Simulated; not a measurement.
Input

```yaml
crystal:
  lattice:
    - [2.1915002847, 0.0, 0.0]
    - [0.0, 2.1915002847, 0.0]
    - [0.0, 0.0, 2.1915002847]
  atoms:
    - { symbol: Be, position: [0.0, 0.0, 0.0] }
hamiltonian:
  xc: rpbe
  pseudopotentials:
    kind: paw
    paw:
      Be: "pseudopotentials/Be.paw"
basis:
  ecutwfc: 420
  fft_grid_basis: typed
kpoints:
  mp_grid: { grid: [23, 23, 23], shift: [0, 0, 0] }
magnetization:
  spin_polarized: false
scf:
  occupations: { method: fermi_dirac, width: 0.1 }
```

and its output:

```
Engine: dft, aarch64-unknown-linux-gnu
Pseudopotentials: kind: paw
Pseudopotential: Be, paw, valence charge 2, recommended cutoff 420 eV (normal) 
Functional definition: RPBE
  parameter kappa = 0.804
  parameter beta = 0.06672455060314922
  exchange = rpbe_x(kappa = kappa, mu = beta*pi^2/3)
  correlation = pbe_c(beta = beta)
Crystal: 1 atoms, lattice volume = 10.525 Å³
Basis set: ecut = 420 eV, 203 PW (Γ)
Bands: 5, of which v1, the nominal top of the filled ones, is band 1 counted from 1 (0 counted from 0)
Symmetry: 48 space group operations
Space group: Pm-3m (ITA 221), of the structure as read, at distance tolerance 2.2e-5 Å
k-points: 364 of 12167
Non-local potential: Be, projectors of the file, l = 0: 2, l = 1: 2, l = 2: 1
PAW form: soft (Blöchl's): semilocal exchange-correlation on the pseudo side does not see the compensation charge
PAW frozen core: Be, regenerated for the run's functional, and the local potential with it (the file was generated under x = pbe(κ = 0.804, μ = 0.2195149727645171), c = pbe(β = 0.06672455060314922))
PAW one-centre angular grid: Be, 110 points (default); XC on 64 Gauss nodes
Initial density: superposition of atomic densities (neutral atoms: chi_scale 0, normalization atom), corrected by the library's trained network
Initial wavefunctions: pseudopotential atomic-orbital guess
Functional: x = rpbe, c = pbe(β = 0.06672455060314922)
SCF iter   1: F=—  HF=-92.712100 eV  |F-HF|=—  |Δ(HF+E_count)|=         —  Δρ=1.63e-3  dr2=1.87e-4  ethr=1.77e-3  ⟨swp⟩=4.7  Hψ=17228  notcnv=0
SCF iter   2: F=—  HF=-92.712146 eV  |F-HF|=—  |Δ(HF+E_count)|=   4.63e-5  Δρ=7.86e-4  dr2=4.11e-5  ethr=9.35e-6  ⟨swp⟩=1.2  Hψ=4809  notcnv=0
SCF iter   3: F=—  HF=-92.712158 eV  |F-HF|=—  |Δ(HF+E_count)|=   1.17e-5  Δρ=3.79e-5  dr2=9.21e-8  ethr=2.06e-6  ⟨swp⟩=1.5  Hψ=2395  notcnv=0
iter 4 did not close the SCF: its close was put off for the readings that it lacked (scf_convergence_deferred on its scf_iter line)
SCF iter   4: F=-92.712158 eV  HF=-92.712158 eV  |F-HF|=3.90e-10  |Δ(HF+E_count)|=   4.80e-8  Δρ=6.12e-6  dr2=3.60e-9  ethr=4.60e-9  ⟨swp⟩=1.9  Hψ=2575  notcnv=0
iter 5 did not close the SCF: its close was put off for the readings that it lacked (scf_convergence_deferred on its scf_iter line)
SCF iter   5: F=-92.712158 eV  HF=-92.712158 eV  |F-HF|=1.31e-11  |Δ(HF+E_count)|=  2.41e-10  Δρ=1.00e-6  dr2=9.82e-11  ethr=1.80e-10  ⟨swp⟩=1.0  Hψ=2236  notcnv=0
SCF iter   6: F=-92.712158 eV  HF=-92.712158 eV  |F-HF|=1.28e-13  |Δ(HF+E_count)|=  1.11e-11  Δρ=7.61e-8  dr2=5.72e-13  ethr=4.91e-12  ⟨swp⟩=1.0  Hψ=4876  notcnv=0
SCF 1 converged in 6 iterations: F = -92.712158 eV  dr2 = 5.72e-13
SCF converged after 6 iterations
Free energy (F): -92.712158 eV
Harris-Foulkes:  -92.712158 eV  (|F-HF|=1.28e-13)
Internal energy: -92.700561 eV  (E = F + TS)
E sigma→0 (E₀):  -92.706359 eV
Entropy (-TS):   -0.011596 eV (-11.596 meV/atom)
Fermi energy:    5.516897 eV
--- Per-component energies (eV) ---
  E_band       = 3.231565
  E_kinetic    = 17.759119
  E_local      = 0.824618  (includes V_loc(G=0)·N_el)
  E_nonlocal   = 4.968601
  E_hartree    = 0.068527
  E_xc         = -18.541123
  E_vxc        = -19.113557  (∫ρ·V_xc dr)
  E_paw        = -60.487894  (= ΣΔE_a)
  E_vpaw       = -1.344271  (= ΣTr[D̂ρ^β])
  E_aug_tail   = -0.000001  (compensation charges beyond the density's cutoff)
  E_ewald      = -37.285943
  E_core_change = -0.006466  (= ΣΔE_core)
  E_smearing   = -0.011596  (= −TS)
  E_closure    = 0.000000  (closes the sum)
  Σ components = -92.712158   (vs F -92.712158, Δ=0.00e0)
```

Launched by

```sh
dft run input.yaml --threads 2 --pin off --max-ram 5120MiB --backend cpu --events-out ev --progress --plain --runs-dir out
```

On 2 threads of Arm Neoverse V1 (shared host) this took about 0.88 s of wall time and 1.6 s of CPU time.
